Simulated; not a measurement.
## FeN: eigenvalues along the path

```xyz
2
Lattice="0.0000 2.1117 2.1117 2.1117 0.0000 2.1117 2.1117 2.1117 0.0000" Properties=species:S:1:pos:R:3 pbc="T T T"
Fe    0.0000    0.0000    0.0000
N     1.0558    1.0558    1.0558
```

Atom numbers follow the list: Fe1, N2.

The cell was built from the zincblende type and relaxed in the same program, and has space group F-43m; it needn't be a known or the stable phase.

Computed with DFT, LDA, all-electron LAPW, scalar-relativistic.

The runs use a Γ-centred 13×13×13 k mesh, Fermi–Dirac smearing of 0.05 eV, basis error target 0.5 meV/atom, spin-polarised from start moments Fe1 3 μB (the moments died away, and the run ended non-magnetic).

Path points, in fractions of the reciprocal vectors: Γ (0.000, 0.000, 0.000), X (-0.500, -0.500, 0.000), U (-0.375, -0.375, 0.250), K (-0.375, 0.000, 0.375), L (0.000, 0.000, 0.500), W (-0.500, -0.250, 0.250). Levels in eV from the Fermi level; bands 9 to 18, counted from the lowest band of the run. The gap is zero.

```
# k(1/Å) point b9 b10 b11 b12 b13 b14 b15 b16 b17 b18
0.000 Γ -17.00 -5.84 -5.84 -5.84 -1.15 -1.15 3.89 3.97 3.97 3.97
0.298 - -16.81 -6.09 -5.74 -5.74 -1.31 -1.09 3.61 3.68 3.68 4.62
0.595 - -16.30 -6.64 -5.45 -5.45 -1.71 -0.94 2.87 2.87 3.13 5.78
0.893 - -15.63 -7.14 -5.00 -5.00 -2.12 -0.76 1.77 1.77 2.17 6.96
1.190 - -15.06 -7.41 -4.51 -4.51 -2.30 -0.60 0.75 0.75 0.95 7.74
1.488 X -14.84 -7.48 -4.26 -4.26 -2.27 -0.54 0.31 0.31 0.32 8.01
1.593 - -14.84 -7.45 -4.28 -4.28 -2.28 -0.57 0.03 0.37 0.59 8.06
1.698 - -14.84 -7.37 -4.33 -4.33 -2.32 -0.65 -0.22 0.52 0.79 8.22
1.803 - -14.84 -7.24 -4.43 -4.40 -2.39 -0.75 -0.35 0.73 0.91 8.45
1.909 - -14.86 -7.07 -4.61 -4.49 -2.45 -0.85 -0.35 0.94 0.98 8.71
2.014 U -14.88 -6.87 -4.88 -4.59 -2.43 -0.96 -0.23 0.89 1.26 8.99
2.196 - -14.90 -6.73 -5.15 -4.55 -2.35 -1.05 -0.20 0.75 1.52 9.25
2.378 - -14.92 -6.58 -5.41 -4.48 -2.24 -1.13 -0.25 0.66 1.71 9.55
2.560 - -14.92 -6.58 -5.41 -4.48 -2.24 -1.13 -0.25 0.66 1.71 9.55
2.743 - -14.90 -6.73 -5.15 -4.55 -2.35 -1.05 -0.20 0.75 1.52 9.25
2.925 K -14.88 -6.87 -4.88 -4.59 -2.43 -0.96 -0.23 0.89 1.26 8.99
3.240 - -15.10 -6.38 -5.76 -4.91 -1.67 -1.29 0.30 0.69 2.18 9.76
3.556 - -15.59 -6.64 -5.66 -5.22 -1.48 -0.85 0.62 1.54 3.02 8.46
3.872 - -16.24 -6.54 -5.59 -5.52 -1.45 -1.04 2.28 2.51 3.61 6.39
4.187 - -16.79 -6.09 -5.75 -5.74 -1.26 -1.14 3.37 3.59 3.90 4.73
4.503 Γ -17.00 -5.84 -5.84 -5.84 -1.15 -1.15 3.89 3.97 3.97 3.97
4.760 - -16.86 -6.01 -5.77 -5.77 -1.18 -1.18 3.42 3.87 3.87 4.50
5.018 - -16.48 -6.41 -5.62 -5.62 -1.23 -1.23 2.39 3.56 3.56 5.67
5.276 - -15.97 -6.78 -5.46 -5.46 -1.17 -1.17 1.07 3.10 3.10 7.09
5.533 - -15.52 -6.98 -5.35 -5.35 -0.98 -0.98 -0.05 2.61 2.61 8.24
5.791 L -15.34 -7.03 -5.32 -5.32 -0.86 -0.86 -0.50 2.38 2.38 8.64
6.001 - -15.30 -6.94 -5.39 -5.25 -0.95 -0.89 -0.52 2.18 2.30 8.95
6.212 - -15.18 -6.72 -5.55 -5.06 -1.33 -0.95 -0.45 1.69 2.11 9.57
6.422 - -15.02 -6.55 -5.59 -4.74 -1.87 -1.04 -0.32 1.06 1.88 9.69
6.633 - -14.89 -6.57 -5.39 -4.40 -2.32 -1.20 -0.26 0.56 1.69 9.58
6.843 W -14.84 -6.61 -5.26 -4.24 -2.48 -1.32 -0.27 0.42 1.62 9.54
6.992 - -14.84 -6.75 -5.11 -4.24 -2.46 -1.26 -0.26 0.41 1.56 9.34
7.141 - -14.84 -7.01 -4.80 -4.25 -2.41 -1.09 -0.25 0.39 1.39 8.89
7.289 - -14.84 -7.26 -4.52 -4.25 -2.34 -0.84 -0.21 0.35 1.11 8.44
7.438 - -14.84 -7.43 -4.33 -4.26 -2.29 -0.61 -0.04 0.33 0.73 8.12
7.587 X -14.84 -7.48 -4.26 -4.26 -2.27 -0.54 0.31 0.31 0.32 8.01
```

Timing: the run behind this (2 atoms in its input) needed 53 s (wall time) on one thread (processor not recorded). The program was a development build.
